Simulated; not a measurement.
The elements of this relaxed trial crystal are hidden behind letters.

```
lattice vectors (Å)
   4.0271    0.0000    0.0000
  -2.0136    3.4876    0.0000
   0.0000    0.0000    5.0679
fractional positions
X 0.0000 0.0000 0.5000
X 0.0000 0.0000 0.0000
Z 0.6667 0.3333 0.7500
Z 0.3333 0.6667 0.2500
```

Method: DFT PBE+D3(BJ), scalar-relativistic, plane waves, PAW. Settings of the last relaxation (4-atom cell): 420 eV, 12×12×10 k points, Gaussian smearing of 0.10 eV, no spin polarisation.

| Item | Value |
| --- | --- |
| Space group | P6_3/mmc (No. 194) |
| Conventional cell | a = 4.027 Å, c = 5.068 Å |
| Volume per atom | 17.79 Å³ |
| Density | 6.44 g/cm³ |
| Energy over the elements | +0.18 eV/atom |
| Gap on the 12×12×10 mesh of the 4-atom cell | 0 eV (a metal) |

Energies are uncorrected and count from the elements' standard states at the same level.

Question: X is a d-block element of period 4 and Z is a p-block element of period 4. Which elements are they?

Answer: X = Zn, Z = Ge, so the formula is ZnGe, here in the nickel arsenide type. Density times volume gives a mean mass of 6.44 × 17.79/1.6605 = 69.0 u per atom, and this set has 69.0 u. Around Zn lie 2 Zn at 2.53 Å and 6 Ge at 2.65 Å; around Ge lie 6 Zn at 2.65 Å. Other sets within the hints have nearly the same mass, so mass alone doesn't settle it; this one was computed.

A structure relaxed within its symmetry needn't be a true minimum.

Wall time of the runs with 4 atoms in the input, where recorded: PBE+D3(BJ) single point, 9.3 s; PBE+D3(BJ) cell relaxation (2 runs), 2.8 to 20 min each. They ran on one thread of Intel Xeon at 2.5 GHz (Skylake/Cascade Lake). The times give a sense of scale, and aren't a controlled comparison. The hosts were shared, so the times are rough. The program was a development build.
